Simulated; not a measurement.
`CC(N)C=O` + H₂ → `CCC=O` + NH₃ at 500 K and 1 bar (hydrogenolysis of a C–N bond).

Isolated molecules relaxed with PBE0-D4/def2-TZVP; ΔE leaves out vibrations. CBS: MP2 limit from def2 TZ/QZ plus the TZ coupled-cluster correction, frozen cores. This one scheme is used for every species. Each species was taken in one conformer, which may not be the lowest.

| species | CCSD(T)/CBS energy (Eh) | H − E (kJ/mol) | S (J/(mol·K)) |
| --- | --- | --- | --- |
| `CC(N)C=O` | -248.22854 | 310.5 | 381.8 |
| H₂ | -1.17544 | 41.0 | 145.5 |
| `CCC=O` | -192.92825 | 256.3 | 343.8 |
| NH₃ | -56.50880 | 108.2 | 211.8 |

H − E and S are ideal-gas, rigid-rotor, harmonic terms from PBE0-D4/def2-TZVP, for one conformer and one mirror image of each species. For small species the MP2-based limit differs from directly extrapolated CCSD(T) by up to some mEh (0.8 for H₂); such offsets cancel only in part. 1 Eh = 2625.50 kJ/mol, R = 8.31446 J/(mol·K).

**Question.** By hand: ΔE, ΔH, ΔS and ΔG.

**Answer.** ΔE = (-192.92825) + (-56.50880) − (-248.22854) − (-1.17544) = -0.03307 Eh = -86.8 kJ/mol. Δ(H − E) = 256.3 + 108.2 − 310.5 − 41.0 = 13.0, so ΔH = -73.8 kJ/mol. ΔS = 343.8 + 211.8 − 381.8 − 145.5 = 28.3 J/(mol·K). ΔG = -73.8 − 500 × (28.3)/1000 = -88.0 kJ/mol.

**Question.** By hand: the equilibrium constant, and the temperature at which ΔG would vanish if ΔH and ΔS stayed fixed.

**Answer.** log₁₀ K = −ΔG/(RT ln 10) = 9.2. ΔH and −TΔS have one sign here, so there is no such temperature.

ΔH outweighs TΔS. A doubt of 5 kJ/mol in ΔE shifts log₁₀ K by 0.5 here. Other conformers and mirror images would add mixing entropy, several J/(mol·K) or more a flexible species. These are equilibria of isolated gas molecules and say nothing of rates. Largest T1 diagnostic: 0.013 (customary marks: 0.02 for closed shells, 0.045 for open ones).

Wall times of runs on species here (2 to 12 atoms): PBE0-D4/def2-TZVP relaxation (4 runs), 0.15 to 28 s each; PBE0-D4/def2-TZVP vibrational analysis (4 runs), 0.15 to 89 s each. They ran on 2 to 4 threads of various AMD EPYC, Arm Neoverse and Intel Xeon processors (where recorded). Some hosts were shared, and the program was a development build.
